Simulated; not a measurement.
# Notes on LaBi₂BrO₄

```
La Bi Br O
1.0
     3.87168    0.07770   -0.11676
     0.07770    4.05925    0.07096
    -0.26941    0.16372    9.28110
La Bi Br O
1 2 1 4
Direct
  0.99880 0.03846 0.98030
  0.47141 0.51036 0.71976
  0.54447 0.59680 0.30627
  0.00505 0.06027 0.47040
  0.48821 0.98892 0.82831
  0.92976 0.56354 0.83286
  0.46052 0.93878 0.16325
  0.96278 0.45399 0.15801
```

Single point with BLYP, no spin polarisation. Cutoff 420 eV, PAW datasets, 5×5×2 (shifted by 0.5, 0.5, 0 steps) k mesh, gaussian filling (width 0.0413 eV).

**Forces.** The largest is on O7: 4.36 eV/Å, components (-0.06, 3.27, -2.87). It makes 173° with the line to a nearest neighbour, Bi3 at 1.89 Å, pointing away from it.
**Formation energy.** -1.63 eV an atom against the elements' usual phases (free molecules for gases, crystals otherwise, with no correction for O₂ or N₂), so it is bound against them; other compounds may still compete. Relaxing would lower it.
**Electronic structure.** The gap on the k mesh is 0.89 eV; the mesh may miss the band edges, so the true gap of this level can be smaller.
**Stress.** The pressure is 13.1 GPa (compression positive), so with the atoms held at these fractions the cell would first expand; the forces are large, so a full relaxation may end otherwise. The principal stresses 4.9, 11.4, 23.1 GPa differ, so its shape would change too.

Origin: a cell with some sites substituted, so it need not be a known compound. Caveats: an odd or shifted mesh can miss the band edges, so this level's true gap may be smaller; no spin-orbit coupling, which can shift this gap by tenths of an eV; atoms or cell far from equilibrium; forces of this functional can be a tenth off on these datasets; f levels without a U or exact exchange are poorly placed.

Run time: the run behind this (8 atoms in its input) needed 71 s of wall time on 2 threads (processor not recorded). Launch command: `dft run input.yaml --threads 2 --pin off --max-ram 2560MiB --backend cpu --events-out ev --progress --plain --runs-dir out`. The program was a development build.
